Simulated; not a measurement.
# Structure relaxation of Zr₃Ir

Level of theory: DFT PBE, scalar-relativistic, plane waves, PAW. Cutoff 420 eV, Γ-centred k mesh, Gaussian smearing, no spin polarisation in the final step.

The start puts Zr₃Ir on the TiAl3 (D0_22) structure type (I4/mmm, No. 139), with Ir in place of Ti, Zr in place of Al, at a guessed volume.

```xyz
4
Lattice="-2.0990 2.0990 4.6886 2.0990 -2.0990 4.6886 2.0990 2.0990 -4.6886" Properties=species:S:1:pos:R:3 pbc="T T T"
Zr    0.0000    0.0000    4.6886
Zr    2.0990    0.0000    2.3443
Zr    0.0000    2.0990    2.3443
Ir    0.0000    0.0000    0.0000
```

Cell and atoms relax at zero pressure; the relaxation can't lower the symmetry of the start.

The zero of energy is the elements' standard structures at the same level; no fitted shifts are applied.

(1) Describe the relaxed structure.

(2) What are its volume, energy, density and gap?

## Answers

(1) It keeps I4/mmm (No. 139). The result has the TiAl3 (D0_22) structure. Conventional cell: a = 4.009 Å, c = 9.984 Å. Zr on Wyckoff site b (1 atom of the primitive cell) has 4 Ir at 2.83 Å and 8 Zr at 3.20 Å; Zr on Wyckoff site d (2 atoms of the primitive cell) has 4 Zr at 2.83 Å, 4 Ir at 3.20 Å and 4 Zr at 3.20 Å; around Ir lie 4 Zr at 2.83 Å and 8 Zr at 3.20 Å.

Space group I4/mmm (No. 139). a = 4.009 Å, b = 4.009 Å, c = 9.984 Å, α = 90.00°, β = 90.00°, γ = 90.00°
```tsv
atom	site	symmetry	x	y	z
Zr	2b	4/mmm	0.5000	0.5000	0.0000
Zr	4d	-4m2	0.5000	0.0000	0.2500
Ir	2a	4/mmm	0.0000	0.0000	0.0000
```

(2) The volume per atom is 20.06 Å³. The density is 9.64 g/cm³. The energy over the elements is -0.30 eV/atom and the gap on the 16×16×16 mesh is 0 eV (a metal).

The final run used a 16×16×16 mesh on its 4-atom cell and 0.10 eV smearing. For metals, differences of a few meV/atom aren't resolved. Spin–orbit coupling is left out. Symmetry constrained the relaxation, so the result can be a saddle point.

Cost: 2 runs of about 2.3 core-minutes in all, on Intel Xeon 6975P-C (Granite Rapids) (shared hosts).